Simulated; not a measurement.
Method: DFT PBE, scalar-relativistic, plane waves, PAW. All cells share a 420 eV cutoff and Γ-centred k meshes spaced at most about 0.3 Å⁻¹ (about 0.25 or finer for metals, 2π included). No spin polarisation.

Temperature and zero-point effects are left out.

Question: Which of these relaxed structures of Cd4P is the lowest in energy?
A.

```cif
data_structure
_symmetry_space_group_name_H-M 'P-4m2'
_symmetry_Int_Tables_number 115
_cell_length_a 3.2109
_cell_length_b 3.2109
_cell_length_c 10.8700
_cell_angle_alpha 90.000
_cell_angle_beta 90.000
_cell_angle_gamma 90.000
_cell_volume 112.07
loop_
_atom_site_label
_atom_site_type_symbol
_atom_site_symmetry_multiplicity
_atom_site_Wyckoff_symbol
_atom_site_fract_x
_atom_site_fract_y
_atom_site_fract_z
_atom_site_occupancy
Cd1 Cd 2 f 0.50000 0.50000 0.82870 1
Cd2 Cd 2 g 0.00000 0.50000 0.59889 1
P1 P 1 a 0.00000 0.00000 0.00000 1
```

B.

```cif
data_structure
_symmetry_space_group_name_H-M 'P4/nmm:1'
_symmetry_Int_Tables_number 129
_cell_length_a 6.1606
_cell_length_b 6.1606
_cell_length_c 6.3747
_cell_angle_alpha 90.000
_cell_angle_beta 90.000
_cell_angle_gamma 90.000
_cell_volume 241.94
loop_
_atom_site_label
_atom_site_type_symbol
_atom_site_symmetry_multiplicity
_atom_site_Wyckoff_symbol
_atom_site_fract_x
_atom_site_fract_y
_atom_site_fract_z
_atom_site_occupancy
Cd1 Cd 2 a 0.00000 0.00000 0.00000 1
Cd2 Cd 2 c 0.50000 0.00000 0.14408 1
Cd3 Cd 4 e 0.25000 0.75000 0.50000 1
P1 P 2 c 0.50000 0.00000 0.73271 1
```

C.

```cif
data_structure
_symmetry_space_group_name_H-M 'I4/mmm'
_symmetry_Int_Tables_number 139
_cell_length_a 5.4698
_cell_length_b 5.4698
_cell_length_c 8.3985
_cell_angle_alpha 90.000
_cell_angle_beta 90.000
_cell_angle_gamma 90.000
_cell_volume 251.27
loop_
_atom_site_label
_atom_site_type_symbol
_atom_site_symmetry_multiplicity
_atom_site_Wyckoff_symbol
_atom_site_fract_x
_atom_site_fract_y
_atom_site_fract_z
_atom_site_occupancy
Cd1 Cd 4 e 0.50000 0.50000 0.18387 1
Cd2 Cd 4 c 0.00000 0.50000 0.00000 1
P1 P 2 a 0.00000 0.00000 0.00000 1
```

Answer: A. The next of these, B, lies 12 meV/atom higher. Forms: A P-4m2; B P4/nmm; C I4/mmm. Counting Cd atoms around P (those within 1.25 times the shortest such distance or 1.15 times the sum of covalent radii): A has P 8; B has P 5; C has P 6. All come from invented guesses. The lowest form computed isn't among them: it has space group P-1 (No. 2), 23.1 Å³/atom and lies 112 meV/atom below the best shown. Even the lowest of the cells shown lies +0.17 eV/atom against the elements.

For metals, differences of a few meV/atom aren't resolved. Cells relaxed within their symmetry can be saddle points. Some structure types and database cells were kept out of the candidates from the start, so a known form may be missing.
